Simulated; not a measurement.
The elements of this relaxed trial crystal are hidden behind letters.

```
lattice vectors (Å)
   3.3412    0.0000    0.0000
   0.0000    3.3412    0.0000
   0.0000    0.0000   13.3721
fractional positions
X 0.0000 0.5000 0.9088
X 0.5000 0.0000 0.0912
X 0.0000 0.5000 0.2770
X 0.5000 0.0000 0.7230
X 0.0000 0.5000 0.5777
X 0.5000 0.0000 0.4223
Z 0.5000 0.0000 0.9102
Z 0.0000 0.5000 0.0898
```

Level of theory: DFT PBE, scalar-relativistic, plane waves, PAW. The final run on the 8-atom cell used 420 eV, a Γ-centred 10×10×4 mesh, 0.10 eV smearing and no spin polarisation.

| Quantity | Value |
| --- | --- |
| Space group | P4/nmm (No. 129) |
| Conventional cell | a = 3.341 Å, c = 13.372 Å |
| Volume per atom | 18.66 Å³ |
| Density | 7.86 g/cm³ |
| Formation energy | −0.42 eV/atom |
| Gap on the 10×10×4 mesh of the 8-atom cell | 0 eV (a metal) |

Energies are uncorrected and count from the elements' standard states at the same level.

**Question.** X is a d-block element of period 5 and Z is a p-block element of period 2. Which elements are they?

**Answer.** X = Cd, Z = O, so the formula is Cd3O. Density times volume gives a mean mass of 7.86 × 18.66/1.6605 = 88.3 u per atom, and this set has 88.3 u. Among the elements that the hints allow, noble gases aside, only these give it. Around Cd on its first site lie 5 O at 2.36–2.42 Å and 12 Cd at 3.34–3.43 Å; Cd on its second site is surrounded by 1 O at 2.50 Å, 4 Cd at 3.06 Å and 8 Cd at 3.34–3.43 Å; O is surrounded by 6 Cd at 2.36–2.50 Å; 1 more site not described.

A later test with randomly moved atoms ended 17 meV/atom lower on a coarse mesh, in Amm2 at a loose tolerance, which is no clear verdict on its stability. Another cell of the same search, in P-3m1, lies 48 meV/atom lower, so this cell isn't the stable form at this level.

Wall times with 8 atoms in the input, where recorded: PBE single point (2 runs), 19 s each; PBE cell relaxation (3 runs), 23 to 95 s each. They ran on one thread of AMD EPYC 9R45 (Zen 5). Launch command: `dft run input.yaml --threads 1 --pin off --max-ram 2560MiB --backend cpu --events-out ev --progress --plain --runs-dir out`. The times give a sense of scale, and aren't a controlled comparison. The hosts were shared, so the times are rough. The program was a development build.
